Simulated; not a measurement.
Computed with DFT PBE, scalar-relativistic, plane waves, PAW. All cells share a 420 eV cutoff and Γ-centred k meshes spaced about 0.3 Å⁻¹ or finer (0.25 for metals, 2π included). No spin polarisation.

These are static total energies at zero pressure.

Two forms of LiHf4Br2 were relaxed alike.

A.

Space group P2/m (No. 10). a = 7.841 Å, b = 3.276 Å, c = 8.032 Å, α = 90.00°, β = 118.69°, γ = 90.00°
```
atom  site  symmetry       x       y       z
  Li    1a       2/m  0.0000  0.0000  0.0000
  Hf    2m         m  0.4487  0.0000  0.1776
  Hf    2n         m  0.2406  0.5000  0.8323
  Br    1c       2/m  0.0000  0.0000  0.5000
  Br    1h       2/m  0.5000  0.5000  0.5000
```

B.

Space group P3m1 (No. 156). a = 3.221 Å, b = 3.221 Å, c = 17.034 Å, α = 90.00°, β = 90.00°, γ = 120.00°
```tsv
atom	site	symmetry	x	y	z
Li	1a	3m.	0.0000	0.0000	0.9993
Hf	1c	3m.	0.6667	0.3333	0.1525
Hf	1c	3m.	0.6667	0.3333	0.8472
Hf	1c	3m.	0.6667	0.3333	0.5859
Hf	1c	3m.	0.6667	0.3333	0.4145
Br	1b	3m.	0.3333	0.6667	0.2800
Br	1a	3m.	0.0000	0.0000	0.7199
```

**Question.** Which is lower in energy, and by how much?

**Answer.** A is lower, by 203 meV/atom. A has space group P2/m (No. 10), 25.9 Å³/atom and no gap on its mesh; B has space group P3m1 (No. 156), 21.9 Å³/atom and no gap. Counting Hf or Li atoms around Br (for each partner element, those within 1.25 times its shortest distance or 1.15 times the sum of covalent radii, where it is the nearest in units of that sum or under 1.3), A has Br 4 and B has Br 6. The lower one is the more open, so pressure narrows the difference. Both come from trial cells of a structure search.

Spin–orbit coupling, which can matter for Hf, is left out. In P2/m, P3m1 an odd number of electrons in the primitive cell allows no gap without spin; a larger cell or a magnetic state could open one. A magnetic state wasn't ruled out in cells without spin, among them P2/m, P3m1. Cells relaxed within their symmetry can be saddle points.

Of two of the runs behind this (PBE cell relaxation; inputs of 7 atoms), the shorter took 5.2 min of wall time and the longer 8.8 min, on one thread of Arm Neoverse V2. Launch command: `dft run input.yaml --threads 1 --pin off --max-ram 2560MiB --backend cpu --events-out ev --progress --plain --runs-dir out`. The hosts were shared with other jobs. The program was a development build.
